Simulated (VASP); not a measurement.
# BeTe in VASP: one cell, several levels of theory, part 2 of 2

VASP 6.6.1, plane waves, PAW. The steps go on from the part before.

## 3. r2SCAN

File INCAR:

```
ENCUT = 520.000000
SIGMA = 0.010000
EDIFF = 1.00e-07
ALGO = Normal
METAGGA = R2SCAN
PREC = Accurate
IBRION = -1
ISIF = 2
ISMEAR = 0
NBANDS = 11
NELM = 120
NSW = 0
LASPH = .TRUE.
LCHARG = .FALSE.
LWAVE = .FALSE.
LREAL = .FALSE.
```

File KPOINTS:

```
KPOINTS created by Atomic Simulation Environment
0
Gamma
8 8 8
0 0 0
```

File KPOINTS_OPT:

```
special points
6
Reciprocal
0.0000000000 0.0000000000 0.0000000000 1
-0.5000000000 -0.5000000000 0.0000000000 1
-0.3750000000 -0.3750000000 0.2500000000 1
-0.3750000000 0.0000000000 0.3750000000 1
0.0000000000 0.0000000000 0.5000000000 1
-0.5000000000 -0.2500000000 0.2500000000 1
```

File POSCAR:

```
Be Te
 1.0000000000000000
     0.0132607153000000    2.8280240819000002    2.8280240819000002
     2.8280240819000002    0.0132607153000000    2.8280240819000002
     2.8280240819000002    2.8280240819000002    0.0132607153000000
 Be  Te
   1   1
Cartesian
  0.0014825449886122  0.0014825449886122  0.0014825449886122
  1.4158446747863880  1.4158446747863880  1.4158446747863878
```

The run is started by

```
> mpirun -np 1 vasp_std
```

Standard output, without the iteration lines:

```text
POSCAR found type information on POSCAR BeTe
 POSCAR found :  2 types and       2 ions
 -----------------------------------------------------------------------------
|                                                                             |
|                                                                             |
|     You enforced a specific xc type in the INCAR file but a different       |
|     I HOPE YOU KNOW WHAT YOU ARE DOING!                                     |
|                                                                             |
 -----------------------------------------------------------------------------

 LDA part: xc-table for (None), standard interpolation
 POSCAR, INCAR and KPOINTS ok, starting setup
 FFT: planning ... GRIDC
 FFT: planning ... GRID_SOFT
 FFT: planning ... GRID
 WAVECAR not read
 entering main loop
 Start KPOINTS_OPT (optional k-point list driver)
k-point batch [1-6\6]
```

OSZICAR:

```text
N       E                     dE             d eps       ncg     rms          rms(c)
DAV:   1    -0.405055556666E+01   -0.40506E+01   -0.33583E+03  1430   0.599E+02
DAV:   2    -0.306539948800E+02   -0.26603E+02   -0.25551E+02  1824   0.957E+01
DAV:   3    -0.317772162730E+02   -0.11232E+01   -0.11215E+01  1872   0.207E+01
DAV:   4    -0.317870185514E+02   -0.98023E-02   -0.98011E-02  1696   0.222E+00
DAV:   5    -0.317872007331E+02   -0.18218E-03   -0.18218E-03  1810   0.296E-01    0.462E+00
DAV:   6    -0.306824184930E+02    0.11048E+01   -0.17278E-01  1541   0.266E+00    0.330E+00
DAV:   7    -0.306843775668E+02   -0.19591E-02   -0.14271E-01  1684   0.209E+00    0.383E-01
DAV:   8    -0.306828896181E+02    0.14879E-02   -0.73640E-03  1706   0.437E-01    0.385E-01
DAV:   9    -0.306834395894E+02   -0.54997E-03   -0.80712E-04  1660   0.197E-01    0.169E-01
DAV:  10    -0.306835078996E+02   -0.68310E-04   -0.12168E-04  1735   0.665E-02    0.393E-02
DAV:  11    -0.306835129220E+02   -0.50223E-05   -0.14023E-05  1699   0.297E-02    0.212E-02
DAV:  12    -0.306835137431E+02   -0.82116E-06   -0.58910E-07  1604   0.539E-03    0.226E-03
DAV:  13    -0.306835139604E+02   -0.21723E-06   -0.26211E-07  1683   0.241E-03    0.645E-04
DAV:  14    -0.306835139502E+02    0.10191E-07   -0.69482E-09   823   0.578E-04
   1 F= -.30683514E+02 E0= -.30683514E+02  d E =-.104105E-69
       N       E                     dE             ncg
DAV:   1     0.110556190795E+04   -0.12455E+04      132
DAV:   2     0.936257376974E+03   -0.16930E+03      153
DAV:   3     0.929726398950E+03   -0.65310E+01      189
DAV:   4     0.929669413292E+03   -0.56986E-01      159
DAV:   5     0.929668083646E+03   -0.13296E-02      167
DAV:   6     0.929668042678E+03   -0.40968E-04      183
DAV:   7     0.929668041493E+03   -0.11852E-05      170
DAV:   8     0.929668041444E+03   -0.48980E-07      162
```

Parts of OUTCAR:

```text
k-points           NKPTS =     65   k-points in BZ     NKDIM =     65   number of bands    NBANDS=     11

   NELECT =       8.0000    total number of electrons

   dimension x,y,z NGX =    30 NGY =   30 NGZ =   30
   dimension x,y,z NGXF=    60 NGYF=   60 NGZF=   60

  energy-cutoff  :      520.00
  volume of cell :       44.92
      direct lattice vectors                 reciprocal lattice vectors
     0.013260715  2.828024082  2.828024082    -0.178050320  0.177219332  0.177219332
     2.828024082  0.013260715  2.828024082     0.177219332 -0.178050320  0.177219332
     2.828024082  2.828024082  0.013260715     0.177219332  0.177219332 -0.178050320

 k-points in reciprocal lattice and weights: KPOINTS created by Atomic Simulation Env
   0.00000000  0.00000000  0.00000000       0.002
   0.12500000  0.00000000 -0.00000000       0.012
   0.25000000  0.00000000 -0.00000000       0.012
   0.37500000  0.00000000  0.00000000       0.012
   0.50000000  0.00000000 -0.00000000       0.006
   0.12500000  0.12500000  0.00000000       0.012
   0.25000000  0.12500000  0.00000000       0.023
   0.37500000  0.12500000  0.00000000       0.023
[... 57 more k-points ...]

 E-fermi :   5.0150

 k-point     1 :       0.0000    0.0000    0.0000
  band No.  band energies     occupation
      1      -7.8750      2.00000
      2       4.8353      2.00000
      3       4.8924      2.00000
      4       4.8924      2.00000
      5       8.8395      0.00000
      6       8.9182      0.00000
      7       8.9182      0.00000
      8       9.3468      0.00000
      9      13.9028      0.00000
     10      15.6083      0.00000
     11      15.6083      0.00000

 k-point     2 :       0.1250    0.0000   -0.0000
  band No.  band energies     occupation
      1      -7.7181      2.00000
      2       3.5661      2.00000
      3       4.6057      2.00000
      4       4.6507      2.00000
      5       8.8784      0.00000
      6       9.2168      0.00000
      7       9.2742      0.00000
      8      10.5786      0.00000
      9      14.3669      0.00000
     10      14.6970      0.00000
     11      14.7315      0.00000

 k-point     3 :       0.2500    0.0000   -0.0000
  band No.  band energies     occupation
      1      -7.2843      2.00000
      2       1.4865      2.00000
      3       4.1592      2.00000
      4       4.1937      2.00000
      5       8.6450      0.00000
      6       9.7696      0.00000
      7       9.8186      0.00000
      8      12.5664      0.00000
      9      14.4041      0.00000
     10      14.4846      0.00000
     11      14.6672      0.00000

 k-point     4 :       0.3750    0.0000    0.0000
  band No.  band energies     occupation
      1      -6.7296      2.00000
      2      -0.1780      2.00000
      3       3.8126      2.00000
      4       3.8384      2.00000
      5       8.4556      0.00000
      6       9.9016      0.00000
      7       9.9397      0.00000
      8      13.3883      0.00000
      9      15.3744      0.00000
     10      15.5600      0.00000
     11      15.6363      0.00000

 k-point     5 :       0.5000    0.0000   -0.0000
  band No.  band energies     occupation
      1      -6.4384      2.00000
      2      -0.8518      2.00000
      3       3.6876      2.00000
      4       3.7103      2.00000
      5       8.3881      0.00000
      6       9.8642      0.00000
      7       9.9004      0.00000
      8      13.3337      0.00000
      9      16.6131      0.00000
     10      17.0923      0.00000
     11      17.2154      0.00000

 k-point     6 :       0.1250    0.1250    0.0000
  band No.  band energies     occupation
      1      -7.6665      2.00000
      2       3.7788      2.00000
      3       4.1848      2.00000
      4       4.2285      2.00000
      5       8.5115      0.00000
      6       9.8621      0.00000
      7       9.9033      0.00000
      8      10.3003      0.00000
      9      13.5611      0.00000
     10      14.7555      0.00000
     11      15.8663      0.00000

 k-point     7 :       0.2500    0.1250    0.0000
  band No.  band energies     occupation
      1      -7.3238      2.00000
      2       2.1076      2.00000
      3       3.6834      2.00000
      4       3.8860      2.00000
      5       8.6288      0.00000
      6       9.9274      0.00000
      7      10.6482      0.00000
      8      11.2125      0.00000
      9      13.9262      0.00000
     10      15.4675      0.00000
     11      15.6417      0.00000

 k-point     8 :       0.3750    0.1250    0.0000
  band No.  band energies     occupation
      1      -6.7962      2.00000
      2       0.3781      2.00000
      3       3.3631      2.00000
      4       3.3907      2.00000
      5       8.7992      0.00000
      6      10.0034      0.00000
      7      10.8295      0.00000
      8      11.9318      0.00000
      9      15.3306      0.00000
     10      15.7978      0.00000
     11      16.3907      0.00000

 k-point     9 :       0.5000    0.1250   -0.0000
  band No.  band energies     occupation
      1      -6.3793      2.00000
      2      -0.6275      2.00000
      3       2.9421      2.00000
      4       3.3798      2.00000
      5       8.8287      0.00000
      6       9.9767      0.00000
      7      10.5681      0.00000
      8      13.3646      0.00000
      9      15.2651      0.00000
     10      17.0298      0.00000
     11      17.2084      0.00000

 k-point    10 :      -0.3750    0.1250    0.0000
  band No.  band energies     occupation
      1      -6.4778      2.00000
      2      -0.4070      2.00000
      3       2.7767      2.00000
      4       3.6559      2.00000
      5       8.9775      0.00000
      6      10.0805      0.00000
      7      10.2901      0.00000
      8      13.5546      0.00000
      9      15.0703      0.00000
     10      15.4133      0.00000
     11      17.2626      0.00000

 k-point    11 :      -0.2500    0.1250    0.0000
  band No.  band energies     occupation
      1      -6.9799      2.00000
      2       0.8954      2.00000
      3       2.9466      2.00000
      4       4.1301      2.00000
      5       9.1994      0.00000
      6       9.9262      0.00000
      7      10.2590      0.00000
      8      12.2666      0.00000
      9      13.6934      0.00000
     10      15.4601      0.00000
     11      16.6601      0.00000

[... the tables of k-points 12 to 65 left out ...]

  Total        0.1809536      0.1809536      0.1809536     -0.0703294     -0.0703294     -0.0703294
  in kB        6.4545184      6.4545184      6.4545184     -2.5086142     -2.5086142     -2.5086142
  external PRESSURE =       6.4545184 kB  Pullay stress =       0.0000000 kB

 POSITION                                       TOTAL-FORCE (eV/Angst)
 -----------------------------------------------------------------------------------
      0.00148      0.00148      0.00148         0.000427      0.000427      0.000427
      1.41584      1.41584      1.41584        -0.000427     -0.000427     -0.000427
 -----------------------------------------------------------------------------------
    total drift:                               -0.000041     -0.000041     -0.000041

  FREE ENERGIE OF THE ION-ELECTRON SYSTEM (eV)
  ---------------------------------------------------
  free  energy   TOTEN  =       -30.6835139502 eV

  energy  without entropy=      -30.6835139502  energy(sigma->0) =      -30.68351395
```

Hardware: 1 MPI rank of Intel Xeon Platinum 8488C, shared host.

The levels at the points of KPOINTS_OPT are read from vasprun.xml.

Levels at the named points, in eV from the top of band v (v: the last filled band by count, c: the next):

| point | v−1 | v | c | c+1 |
| --- | --- | --- | --- | --- |
| Γ | 0.00 | 0.00 | 3.95 | 4.03 |
| X | -2.77 | -2.72 | 2.33 | 2.98 |
| U | -4.00 | -2.29 | 3.09 | 5.66 |
| K | -3.99 | -2.34 | 3.03 | 5.77 |
| L | -1.20 | -1.18 | 3.50 | 4.97 |
| W | -3.81 | -3.30 | 5.65 | 6.05 |

Gap with r2SCAN: 2.33 eV, valence top at Γ, conduction bottom at X. Least direct gap: 3.95 eV. Pressure: 0.65 GPa; the forces vanish within 0.01 eV/Å.

## 4. Summary

This closing draws on all 2 parts.

```
 level  gap (eV)  pressure (GPa)  unnamed: gap (eV)  unnamed: pressure (GPa)
   PBE      1.97            0.79              1.98                    0.65
r2SCAN      2.33            0.65              2.34                    0.46
```

**Reading.** The gap spans 1.97 eV (PBE) to 2.33 eV (r2SCAN). Spin-orbit coupling is left out, though the cell holds Te (Z = 52); in an element this heavy it can shift bands and gaps by tenths of an eV. The two programs agree on the gap within 0.02 eV, far less than the spread between functionals. Datasets and cutoffs are each program's own. VASP's cell holds 8 valence electrons and the unnamed code's 18.

Wall-clock times with 2 atoms in the input: PBE single point, 49 s; r2SCAN single point, 2.7 min. They ran on one MPI rank of Intel Xeon Platinum 8488C. The times give a sense of scale, and aren't a controlled comparison. The machines were shared, so the times are rough.
